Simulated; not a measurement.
# RuN, rocksalt type: relaxing cell and atoms, part 2 of 2

The start is RuN, rocksalt type, a structure type of another compound, with these elements put in. Where does it settle when we relax cell and atoms, and what is it like there?

DFT, PBE, collinear spin, plane waves, PAW. Relaxing cell and atoms.

### Step 3. The output, continued

The log, continued:

```text
iter 15 did not close the SCF: its close was put off for a magnetic moment that had not settled (scf_convergence_deferred on its scf_iter line)
SCF iter  15: F=-12521.694889 eV  HF=-12521.694889 eV  |F-HF|=4.14e-8  |Δ(HF+E_count)|=   1.84e-9  Δρ=1.16e-5 (↑8.32e-6 ↓1.16e-5)  dr2=5.80e-8  dr2_m=3.02e-8  M=1.947 μB ∫|m|=1.951 μB  β_m=1.00  ethr=1.10e-11  ⟨swp⟩=4.9  Hψ=13681  notcnv=0
SCF iter  16: F=-12521.694889 eV  HF=-12521.694889 eV  |F-HF|=4.09e-10  |Δ(HF+E_count)|=   9.11e-9  Δρ=2.11e-6 (↑2.11e-6 ↓2.11e-6)  dr2=3.80e-10  dr2_m=1.40e-9  M=1.947 μB ∫|m|=1.952 μB  ethr=1.10e-11  ⟨swp⟩=4.3  Hψ=13485  notcnv=0
the starting moments were not kept: 1 of 2 ended reversed and 1 kept their direction, counting a site from 0.1 of the cell's largest site moment. The largest reversed, site 1 (counted from 0, in the order of the report's site_moments_mub), started with -5.0 μB and closes at +6.9e-1 μB in its sphere. The starting moments cancel, and the net magnetisation is 2.0e0 μB in size, over 0.1 of its absolute magnetisation of 1.9e0 μB.
SCF 2 converged in 16 iterations: F = -12521.694889 eV  dr2 = 3.80e-10
relax step   2: F+E_penalty+E_count = -12521.69488902 eV  Δ(F+E_penalty+E_count) = -4.560e-2 eV  max|allowed force component| = 7.455e-7 eV/Å  Δτ_max = 0.0000 Å  P = -0.222 GPa  Ω = 40.194 Å³  energy of the carried Pulay correction = +4.220e-3 eV  (16 SCF iters, dr2 threshold 4.00e-7 eV, accepted)
Crystal: 4 atoms, lattice volume = 40.156 Å³
the translation (0.5, 0.5, 0.5) carries every atom to within crystal.symmetry.tolerance of an atom of its element with the starting moment reversed, but both spin channels are solved: the run starts from a saved state that isn't shown to keep it, or this solve from the single point that its walk made first
iter 1 solved again at ethr=1.28e-7 eV; its pass at ethr=3.10e-3 eV (dr2=5.38e-5 eV) is discarded
SCF iter   1: F=—  HF=-12521.695230 eV  |F-HF|=—  |Δ(HF+E_count)|=         —  Δρ=5.03e-4 (↑5.03e-4 ↓3.56e-4)  dr2=5.10e-5  dr2_m=5.06e-5  M=1.942 μB ∫|m|=1.946 μB  β_m=0.30  ethr=1.28e-7  ⟨swp⟩=3.0  Hψ=13134  notcnv=0
preconditioner: auto → Kerker (q_TF=auto, 2.749 Å⁻¹)  [metal: Δε(μ)=0.011 eV  Ē_g=12.830 eV  σ=0.011 eV  W_gap=0.44  n_scr=16 (ndim 8)  ℏωp=29.9 eV  f_vac=0.000  D(μ)=4.53/eV (n_scr^D=60)]
spin=Collinear: Kerker preconditioning applied to the charge; magnetization (m = ρ↑ − ρ↓) channel mixes plain (no charge-response kernel on spin).
SCF iter   2: F=—  HF=-12521.695248 eV  |F-HF|=—  |Δ(HF+E_count)|=   1.83e-5  Δρ=3.58e-4 (↑3.58e-4 ↓2.95e-4)  dr2=1.10e-5  dr2_m=3.33e-5  M=1.940 μB ∫|m|=1.945 μB  β_m=0.57  ethr=1.21e-7  ⟨swp⟩=1.0  Hψ=2816  notcnv=0
SCF iter   3: F=—  HF=-12521.695279 eV  |F-HF|=—  |Δ(HF+E_count)|=   3.14e-5  Δρ=2.57e-4 (↑2.08e-4 ↓2.57e-4)  dr2=7.55e-5  dr2_m=1.18e-5  M=1.938 μB ∫|m|=1.943 μB  β_m=0.57  ethr=2.62e-8  ⟨swp⟩=2.5  Hψ=4590  notcnv=0
SCF iter   4: F=—  HF=-12521.695287 eV  |F-HF|=—  |Δ(HF+E_count)|=   7.85e-6  Δρ=2.07e-4 (↑1.12e-4 ↓2.07e-4)  dr2=5.18e-5  dr2_m=4.32e-6  M=1.937 μB ∫|m|=1.942 μB  β_m=0.53  ethr=2.62e-8  ⟨swp⟩=2.6  Hψ=4532  notcnv=0
SCF iter   5: F=—  HF=-12521.695287 eV  |F-HF|=—  |Δ(HF+E_count)|=   1.24e-7  Δρ=9.27e-5 (↑5.04e-5 ↓9.27e-5)  dr2=4.81e-6  dr2_m=1.40e-6  M=1.935 μB ∫|m|=1.940 μB  β_m=0.75  ethr=2.62e-8  ⟨swp⟩=1.0  Hψ=2816  notcnv=0
SCF iter   6: F=—  HF=-12521.695288 eV  |F-HF|=—  |Δ(HF+E_count)|=   8.37e-7  Δρ=4.32e-5 (↑2.30e-5 ↓4.32e-5)  dr2=1.18e-6  dr2_m=3.12e-7  M=1.934 μB ∫|m|=1.938 μB  β_m=0.88  ethr=1.15e-8  ⟨swp⟩=1.0  Hψ=2816  notcnv=0
iter 7 did not close the SCF: its close was put off for a magnetic moment that had not settled (scf_convergence_deferred on its scf_iter line)
SCF iter   7: F=-12521.695288 eV  HF=-12521.695288 eV  |F-HF|=6.37e-11  |Δ(HF+E_count)|=   2.17e-7  Δρ=1.06e-5 (↑7.58e-6 ↓1.06e-5)  dr2=1.50e-8  dr2_m=2.80e-8  M=1.932 μB ∫|m|=1.937 μB  β_m=0.94  ethr=9.52e-10  ⟨swp⟩=6.3  Hψ=14955  notcnv=0
SCF iter   8: F=-12521.695288 eV  HF=-12521.695288 eV  |F-HF|=1.75e-8  |Δ(HF+E_count)|=   2.91e-8  Δρ=3.94e-6 (↑1.45e-6 ↓3.94e-6)  dr2=1.96e-8  dr2_m=1.37e-9  M=1.932 μB ∫|m|=1.937 μB  ethr=3.58e-11  ⟨swp⟩=5.0  Hψ=14073  notcnv=0
the starting moments were not kept: 1 of 2 ended reversed and 1 kept their direction, counting a site from 0.1 of the cell's largest site moment. The largest reversed, site 1 (counted from 0, in the order of the report's site_moments_mub), started with -5.0 μB and closes at +6.8e-1 μB in its sphere. The starting moments cancel, and the net magnetisation is 2.0e0 μB in size, over 0.1 of its absolute magnetisation of 1.9e0 μB.
SCF 3 converged in 8 iterations: F = -12521.695288 eV  dr2 = 1.96e-8
relax step   3: F+E_penalty+E_count = -12521.69528830 eV  Δ(F+E_penalty+E_count) = -3.993e-4 eV  max|allowed force component| = 7.643e-6 eV/Å  Δτ_max = 0.0000 Å  P = +0.025 GPa  Ω = 40.156 Å³  energy of the carried Pulay correction = +4.337e-3 eV  (8 SCF iters, dr2 threshold 4.00e-7 eV, accepted)
[... from here on, the SCF cycles and remarks between the steps are left out ...]
relax step   4: F+E_penalty+E_count = -12521.69939611 eV  Δ(F+E_penalty+E_count) = -4.108e-3 eV  max|allowed force component| = 5.751e-6 eV/Å  Δτ_max = 0.0000 Å  P = +0.075 GPa  Ω = 40.088 Å³  energy of the carried Pulay correction = +4.545e-3 eV  (12 SCF iters, dr2 threshold 4.00e-7 eV, accepted)
relax step   5: F+E_penalty+E_count = -12521.71768401 eV  Δ(F+E_penalty+E_count) = -1.829e-2 eV  max|allowed force component| = 6.626e-7 eV/Å  Δτ_max = 0.0000 Å  P = -0.335 GPa  Ω = 40.064 Å³  energy of the carried Pulay correction = +4.606e-3 eV  (12 SCF iters, dr2 threshold 4.00e-7 eV, accepted)
relax step   6: F+E_penalty+E_count = -12521.80473319 eV  Δ(F+E_penalty+E_count) = -8.705e-2 eV  max|allowed force component| = 7.974e-7 eV/Å  Δτ_max = 0.0000 Å  P = -0.741 GPa  Ω = 39.873 Å³  energy of the carried Pulay correction = +5.173e-3 eV  (11 SCF iters, dr2 threshold 4.00e-7 eV, accepted)
relax step   7: F+E_penalty+E_count = -12521.97588270 eV  Δ(F+E_penalty+E_count) = -1.711e-1 eV  max|allowed force component| = 2.117e-6 eV/Å  Δτ_max = 0.0000 Å  P = -0.685 GPa  Ω = 39.383 Å³  energy of the carried Pulay correction = +6.677e-3 eV  (13 SCF iters, dr2 threshold 4.00e-7 eV, accepted)
relax step   8: F+E_penalty+E_count = -12522.04095304 eV  Δ(F+E_penalty+E_count) = -6.507e-2 eV  max|allowed force component| = 1.024e-6 eV/Å  Δτ_max = 0.0000 Å  P = +1.602 GPa  Ω = 38.651 Å³  energy of the carried Pulay correction = +8.977e-3 eV  (13 SCF iters, dr2 threshold 4.00e-7 eV, accepted)
relax step   9: F+E_penalty+E_count = -12522.04415826 eV  Δ(F+E_penalty+E_count) = -3.205e-3 eV  max|allowed force component| = 6.378e-6 eV/Å  Δτ_max = 0.0000 Å  P = -1.074 GPa  Ω = 39.086 Å³  energy of the carried Pulay correction = +7.589e-3 eV  (9 SCF iters, dr2 threshold 4.00e-7 eV, accepted)
relax step  10: F+E_penalty+E_count = -12522.04570914 eV  Δ(F+E_penalty+E_count) = -1.551e-3 eV  max|allowed force component| = 3.293e-5 eV/Å  Δτ_max = 0.0000 Å  P = +0.062 GPa  Ω = 38.917 Å³  energy of the carried Pulay correction = +8.129e-3 eV  (9 SCF iters, dr2 threshold 4.00e-7 eV, accepted)
relax step  11: F+E_penalty+E_count = -12522.04568613 eV  Δ(F+E_penalty+E_count) = +2.301e-5 eV  max|allowed force component| = 3.862e-6 eV/Å  Δτ_max = 0.0000 Å  P = +0.000 GPa  Ω = 38.925 Å³  energy of the carried Pulay correction = +8.104e-3 eV  (7 SCF iters, dr2 threshold 1.02e-8 eV, accepted)
relax step  12: F+E_penalty+E_count = -12522.05192516 eV  Δ(F+E_penalty+E_count) = -6.239e-3 eV  max|allowed force component| = 1.710e-6 eV/Å  Δτ_max = 0.0000 Å  P = +0.192 GPa  Ω = 38.925 Å³  stress off target by 4.64e-1 GPa  SCF on the basis re-selected at this cell (its energy is not comparable with the rows above)  (8 SCF iters)
relax step  13: F+E_penalty+E_count = -12522.05209862 eV  Δ(F+E_penalty+E_count) = -1.735e-4 eV  max|allowed force component| = 7.067e-7 eV/Å  Δτ_max = 0.0000 Å  P = -0.003 GPa  Ω = 38.932 Å³  energy of the carried Pulay correction = -3.003e-5 eV  (7 SCF iters, dr2 threshold 4.00e-7 eV, accepted)
the translation (0.5, 0.5, 0.5) carries every atom to within crystal.symmetry.tolerance of an atom of its element with the starting moment reversed, but both spin channels are solved: the run starts from a saved state that isn't shown to keep it, or this solve from the single point that its walk made first
iter 1 solved again at ethr=6.49e-9 eV; its pass at ethr=3.10e-3 eV (dr2=2.73e-6 eV) is discarded
SCF iter   1: F=—  HF=-12522.052116 eV  |F-HF|=—  |Δ(HF+E_count)|=         —  Δρ=7.15e-6 (↑7.15e-6 ↓7.15e-6)  dr2=8.95e-9  dr2_m=1.14e-11  M=-0.000 μB ∫|m|=0.000 μB  β_m=0.30  ethr=6.49e-9  ⟨swp⟩=3.7  Hψ=20618  notcnv=0
preconditioner: auto → Kerker (q_TF=auto, 2.763 Å⁻¹)  [metal: Δε(μ)=0.005 eV  Ē_g=13.137 eV  σ=0.011 eV  W_gap=0.24  n_scr=14 (ndim 8)  ℏωp=30.3 eV  f_vac=0.000  D(μ)=4.15/eV (n_scr^D=52)]
spin=Collinear: Kerker preconditioning applied to the charge; magnetization (m = ρ↑ − ρ↓) channel mixes plain (no charge-response kernel on spin).
SCF iter   2: F=—  HF=-12522.052116 eV  |F-HF|=—  |Δ(HF+E_count)|=   1.34e-7  Δρ=5.09e-6 (↑5.09e-6 ↓5.09e-6)  dr2=4.25e-9  dr2_m=7.69e-12  M=-0.000 μB ∫|m|=0.000 μB  β_m=0.62  ethr=2.13e-11  ⟨swp⟩=2.0  Hψ=4440  notcnv=0
SCF iter   3: F=—  HF=-12522.052116 eV  |F-HF|=—  |Δ(HF+E_count)|=   1.66e-8  Δρ=1.16e-6 (↑1.13e-6 ↓1.16e-6)  dr2=1.90e-9  dr2_m=1.13e-12  M=-0.000 μB ∫|m|=0.000 μB  β_m=0.52  ethr=1.01e-11  ⟨swp⟩=2.0  Hψ=3912  notcnv=0
SCF iter   4: F=—  HF=-12522.052116 eV  |F-HF|=—  |Δ(HF+E_count)|=    0.00e0  Δρ=4.02e-7 (↑4.00e-7 ↓4.02e-7)  dr2=1.14e-10  dr2_m=7.10e-13  M=-0.000 μB ∫|m|=0.000 μB  β_m=0.71  ethr=4.51e-12  ⟨swp⟩=1.0  Hψ=2816  notcnv=0
SCF iter   5: F=—  HF=-12522.052116 eV  |F-HF|=—  |Δ(HF+E_count)|=  7.09e-11  Δρ=1.76e-7 (↑1.53e-7 ↓1.76e-7)  dr2=4.96e-11  dr2_m=1.54e-13  M=-0.000 μB ∫|m|=0.000 μB  β_m=0.61  ethr=1.00e-12  ⟨swp⟩=5.0  Hψ=9675  notcnv=0
SCF iter   6: F=-12522.052116 eV  HF=-12522.052116 eV  |F-HF|=1.82e-12  |Δ(HF+E_count)|=    0.00e0  Δρ=6.01e-8 (↑6.01e-8 ↓4.68e-8)  dr2=3.03e-12  dr2_m=1.00e-13  M=-0.000 μB ∫|m|=0.000 μB  ethr=1.00e-12  ⟨swp⟩=4.2  Hψ=8417  notcnv=0
the starting moments were not kept: the SCF closed with an absolute magnetisation of 4.4e-7 μB, where they sum to 10 μB in size (2 sites). That is at most 0.1 of that sum. Measured as dr2_m measures the in/out step, that magnetisation stands 5.2e-14 eV from none, at or under the dr2_threshold of 4.0e-11 eV: it is no larger than a step whose dr2_m would equal this threshold.
SCF 14 converged in 6 iterations: F = -12522.052116 eV  dr2 = 3.03e-12
relax step  14: F+E_penalty+E_count = -12522.05211643 eV  Δ(F+E_penalty+E_count) = -1.781e-5 eV  max|allowed force component| = 3.208e-6 eV/Å  Δτ_max = 0.0000 Å  P = -0.004 GPa  Ω = 38.932 Å³  stress off target by 2.55e-2 GPa  SCF on the basis re-selected at this cell (its energy is not comparable with the rows above)  (6 SCF iters)
basis re-selected at this cell: Δ(F+E_penalty+E_count) = -1.781e-5 eV, ΔP = -0.001 GPa vs the last step (what re-selecting the basis moved, of the pressure what is left beyond the Pulay correction that the steps carried, after the strain that the cell walked since its last selection, with what the two solves' SCF thresholds leave and, on support functions, any second-order correction that the steps lacked; it is no measure of the basis error at this ecutwfc). This SCF's stress stands 2.55e-2 GPa from its target on what of the cell is left free (relax.cell.stress_tol is 5.00e-2 GPa) and its largest allowed force component is 3.21e-6 eV/Å (relax.f_tol is 3.00e-2 eV/Å): within both
SCF converged after 6 iterations
Magnetization: -0.0000 μB (21.0000 up, 21.0000 down)
Absolute magnetization: 0.0000 μB (∫|ρ↑−ρ↓|, with the PAW one-centre terms)
Spin contamination: 0.0000 ħ² per cell (⟨S²⟩ above its minimum at these occupations)
Per-site moments (μB) at R_I (Å): [(-1.7662133918576644e-7, 0.8895515597747591), (1.465746245350221e-7, 0.8895517579279923), (-1.0194388885121465e-9, 0.88955155977476), (-1.019438857742892e-9, 0.8895515597747591)]
Free energy (F): -12522.052116 eV
Harris-Foulkes:  -12522.052116 eV  (|F-HF|=1.82e-12)
Internal energy: -12522.051865 eV  (E = F + TS)
E sigma→0 (E₀):  -12522.051991 eV
Entropy (-TS):   -0.000251 eV (-0.063 meV/atom)
Fermi energy:    20.650503 eV
--- Per-component energies (eV) ---
  E_band       = -99.346089
  E_kinetic    = 1287.910248
  E_local      = -2906.568715  (includes V_loc(G=0)·N_el)
  E_nonlocal   = 782.805123
  E_hartree    = 923.505096
  E_xc         = -498.888632
  E_vxc        = -628.266546  (∫ρ·V_xc dr)
  E_paw        = -7176.699706  (= ΣΔE_a)
  E_vpaw       = -482.236159  (= ΣTr[D̂ρ^β])
  E_aug_tail   = -0.000246  (compensation charges beyond the density's cutoff)
  E_ewald      = -4934.115034
  E_smearing   = -0.000251  (= −TS)
  E_closure    = 0.000000  (closes the sum)
  Σ components = -12522.052116   (vs F -12522.052116, Δ=0.00e0)
--- Forces (eV/Å), atoms counted from 1 ---
  atom   1  Ru    -0.00000000     0.00000000     0.00000000
  atom   2  Ru    -0.00000000     0.00000000    -0.00000000
  atom   3  N     -0.00000321    -0.00000321    -0.00000321
  atom   4  N      0.00000321     0.00000321     0.00000321
  max |Σ_I F_I| component: 4.24e-22 eV/Å
--- Stress (GPa, compression-positive) ---
       -0.004366      -0.010544      -0.010544
       -0.010544      -0.004366      -0.010544
       -0.010544      -0.010544      -0.004366
  P = ⅓ Tr σ = -0.0044 GPa (-0.044 kbar)
--- Band table (eV; the first three rows and the last of 88) ---
  k-point 0 ↑: bands = ["-52.7758", "-52.6847", "-22.9709", "-22.8087", "-22.8087", "-22.6809", "-22.6809", "-22.4292", "3.1554", "6.3558", "11.7733", "12.7300", "12.7300", "16.5460", "16.5460", "18.0324", "18.0324", "18.9017", "19.0036", "19.0036", "19.0835", "20.8159", "20.8159", "21.9871", "25.4567", "25.6533", "25.9086", "25.9086", "32.5312", "32.5312", "33.8840", "37.2187"]
  k-point 1 ↑: bands = ["-52.7693", "-52.6872", "-22.9405", "-22.8281", "-22.8088", "-22.7157", "-22.6937", "-22.4528", "3.4588", "6.0099", "12.1555", "12.9672", "13.3789", "15.6152", "16.0158", "16.5438", "18.3800", "18.5068", "19.4566", "19.6666", "20.3273", "20.5475", "21.3079", "21.6870", "24.3099", "25.4788", "26.3640", "27.3969", "32.0852", "33.5543", "34.1843", "36.9673"]
  k-point 2 ↑: bands = ["-52.7521", "-52.6953", "-22.8701", "-22.8564", "-22.8055", "-22.7953", "-22.7257", "-22.5203", "4.1692", "5.4591", "12.9746", "13.5670", "14.0759", "14.4721", "15.3215", "15.4663", "18.6344", "18.8810", "19.8834", "19.9760", "19.9986", "21.0268", "21.0293", "22.2975", "22.9354", "24.5690", "28.3997", "30.0343", "31.0953", "34.4044", "35.7904", "36.2044"]
  k-point 43 ↓: bands = ["-52.7310", "-52.7256", "-22.8592", "-22.7919", "-22.7846", "-22.7186", "-22.6702", "-22.6238", "4.4882", "4.7431", "13.5311", "13.6026", "13.8283", "15.0311", "15.6593", "16.0994", "17.1448", "18.0467", "19.0076", "19.0317", "20.0174", "20.2434", "21.7885", "21.9342", "23.6084", "24.7381", "28.3666", "28.5206", "34.4200", "35.3228", "36.6154", "37.1359"]
--- Relaxed structure (12 steps of the walk, 12 accepted, 2 SCFs on fresh bases) ---
  F+E_penalty+E_count = -12522.05211643 eV   max|allowed force component| = 3.208e-6 eV/Å   (the final SCF, on the basis selected at the relaxed cell)
  cell:  # Å, volume = 38.9324 Å³
    - [3.992790543443108, 1.6970365109730008, 1.697036510973001]
    - [1.6970365109730008, 3.992790543443108, 1.697036510973001]
    - [1.697036510973001, 1.697036510973001, 3.992790543443108]
  atoms:
    - { symbol: Ru, position: [1.8004058736706892e-24, 4.6431519912354156e-24, -1.2318566507036893e-24] }
    - { symbol: Ru, position: [0.4999999999999999, 0.4999999999999999, 0.5] }
    - { symbol: N, position: [0.25000003796944675, 0.25000003796944675, 0.2500000379694468] }
    - { symbol: N, position: [0.7499999620305529, 0.7499999620305529, 0.7499999620305533] }
--- Löwdin populations: 4 sites ---
  site symbol       q [e]    m [muB]
     0     Ru     15.2940    -0.0000
     1     Ru     15.2940     0.0000
     2      N      5.6423    -0.0000
     3      N      5.6423    -0.0000
  spilling = 0.003033 (of n_electrons = 42.000000)
--- Bader charges: 4 sites ---
  site symbol  charge [e]  shift [e]    m [muB]
     0     Ru      1.0739     0.0027     0.0000
     1     Ru      1.0739     0.0027     0.0000
     2      N     -1.0739     0.0027     0.0000
     3      N     -1.0739     0.0027     0.0000
  estimated error of the sums over rays = 4.9e-4 e
```

Wall time 67 s (2 threads of Arm Neoverse V2, shared host); peak memory 0.42 GiB.

The steps of the relaxation:

```csv
step,energy from step 1 (eV/cell),largest force component (eV/Å),pressure (GPa),volume (Å³)
1,0.0000,0.0000,-8.72,41.57
2,-0.0456,0.0000,-0.22,40.19
3,-0.0460,0.0000,0.02,40.16
4,-0.0501,0.0000,0.07,40.09
5,-0.0684,0.0000,-0.34,40.06
6,-0.1554,0.0000,-0.74,39.87
7,-0.3266,0.0000,-0.68,39.38
8,-0.3917,0.0000,1.60,38.65
9,-0.3949,0.0000,-1.07,39.09
10,-0.3964,0.0000,0.06,38.92
11,-0.3964,0.0000,0.00,38.92
12,-0.4026,0.0000,0.19,38.92
13,-0.4028,0.0000,0.00,38.93
14,-0.4028,0.0000,0.00,38.93
```

Step 1 is the start. Steps 12, 14 repeat the geometry before on a plane-wave basis chosen anew for that cell, so the energy can jump there without any move; the table keeps such jumps.

| input's cell | before | after | change |
| --- | --- | --- | --- |
| a (Å) | 5.346 | 4.659 | -12.9 % |
| b (Å) | 5.346 | 4.659 | -12.9 % |
| c (Å) | 5.346 | 4.659 | -12.9 % |
| α (°) | 33.56 | 40.79 | +7.23° |
| β (°) | 33.56 | 40.79 | +7.23° |
| γ (°) | 33.56 | 40.79 | +7.23° |
| volume (Å³/atom) | 10.39 | 9.73 | -6.4 % |

### Step 4. Density of states

States per cell by energy window, from dos.tsv and pdos.tsv (tetrahedra; eV from the Fermi level):

```csv
from,to,total,N p,Ru d
-4.5,-4.0,0.61,0.27,0.33
-4.0,-3.5,0.17,0.05,0.11
-3.5,-3.0,0.53,0.20,0.32
-3.0,-2.5,0.88,0.27,0.58
-2.5,-2.0,1.27,0.26,0.97
-2.0,-1.5,1.32,0.22,1.06
-1.5,-1.0,2.21,0.26,1.91
-1.0,-0.5,1.83,0.28,1.50
-0.5,0.0,1.69,0.28,1.33
0.0,0.5,1.85,0.38,1.39
0.5,1.0,1.79,0.41,1.27
1.0,1.5,1.01,0.23,0.64
1.5,2.0,1.33,0.36,0.77
2.0,2.5,0.74,0.24,0.40
2.5,3.0,1.21,0.43,0.64
3.0,3.5,0.70,0.30,0.35
```

### Step 5. Charges

By element, from the tables in the log (a charge is positive for electrons lost): Löwdin charges also hold the electrons that the projection spills.

```csv
element,atoms,Bader charge (e),Bader volume (Å³),Löwdin charge (e)
Ru,2,+1.07,11.2,+0.71
N,2,-1.07,8.3,-0.64
```

Löwdin charges rest on a small set of atomic orbitals that misses 0.3 % of the electrons, so they need not add up to the cell's charge and can differ from Bader's even in sign.

### Step 6. Real-space fields

Maps in the plane spanned by b and c at height 0.500 along a (axes of the input's cell), one cell: b runs left to right (14 points from zero), c bottom to top (14 points), 41° apart. Inside the augmentation spheres the fields are the smooth ones.

Valence density. Ten steps from '0' (0.17 e/Å³) to '9' (10.10 e/Å³), finer at the low end (step k begins (100^(k/10) - 1)/99 of the way up):
```
10123210024443
31233210013454
42345431001344
43357763100134
32247997410012
11136999841000
00013799973100
10001489996311
32100147997422
44310013677533
44431001345432
34543100123321
13444200123210
01344310134431
```

ELF. Values, 14 rows by 14 columns:
```
0.19 0.10 0.17 0.33 0.47 0.45 0.27 0.11 0.11 0.34 0.67 0.77 0.74 0.54
0.49 0.17 0.15 0.18 0.17 0.22 0.23 0.15 0.09 0.17 0.47 0.76 0.79 0.74
0.67 0.33 0.18 0.35 0.35 0.20 0.15 0.15 0.11 0.10 0.22 0.53 0.76 0.77
0.67 0.47 0.17 0.35 0.64 0.58 0.42 0.27 0.18 0.11 0.11 0.22 0.47 0.67
0.49 0.45 0.22 0.20 0.58 0.68 0.62 0.65 0.43 0.20 0.11 0.10 0.17 0.34
0.19 0.27 0.23 0.15 0.42 0.62 0.40 0.56 0.73 0.43 0.18 0.11 0.09 0.11
0.09 0.11 0.15 0.15 0.27 0.65 0.56 0.15 0.56 0.65 0.27 0.15 0.15 0.11
0.19 0.11 0.09 0.11 0.18 0.43 0.73 0.56 0.40 0.62 0.42 0.15 0.23 0.27
0.49 0.34 0.17 0.10 0.11 0.20 0.43 0.65 0.62 0.68 0.58 0.20 0.22 0.45
0.67 0.67 0.47 0.22 0.11 0.11 0.18 0.27 0.42 0.58 0.64 0.35 0.17 0.47
0.67 0.77 0.76 0.53 0.22 0.10 0.11 0.15 0.15 0.20 0.35 0.35 0.18 0.33
0.49 0.74 0.79 0.76 0.47 0.17 0.09 0.15 0.23 0.22 0.17 0.18 0.15 0.17
0.19 0.54 0.74 0.77 0.67 0.34 0.11 0.11 0.27 0.45 0.47 0.33 0.17 0.10
0.09 0.19 0.49 0.67 0.67 0.49 0.19 0.09 0.19 0.49 0.67 0.67 0.49 0.19
```

Atoms within 0.2 Å of the plane, in fractions of b and c: Ru at (0.50, 0.50).

### Step 7. What came out

This closing draws on all 2 parts.

| quantity | value |
| --- | --- |
| moves | 11 |
| energy gained | 99.1 meV/atom |
| largest move | 0.00 Å |
| space group (0.01 Å), before / after | Fm-3m / R-3m |
| cell | a = 4.659 Å, b = 4.659 Å, c = 4.659 Å, α = 40.79°, β = 40.79°, γ = 40.79° |
| volume | 9.73 Å³/atom (-6.4 %) |
| pressure at the end | 0.00 GPa |
| formation energy (elements from separate runs) | 0.84 eV/atom |
| character | metal |
| density of states, mean within 0.25 eV of the Fermi level | 4 per eV per cell |
| Bader charges | Ru +1.07, N -1.07 e |
| moments | none |

In words: The volume shrank by 6.4 %, and the atoms end where they began within the cell; the energy fell by 99.1 meV per atom. Within 0.01 Å the space group went from Fm-3m to R-3m. Bands cross the Fermi level: a metal; within 0.25 eV of the Fermi level the density of states averages 4 per eV per cell, mostly Ru d (77 %) and N p (19 %). The spin density vanishes in this state. Ru loses most charge (+1.07 e on average) and N gains most (-1.07 e).

Keep in mind: the k mesh is coarse for a cell without a gap.
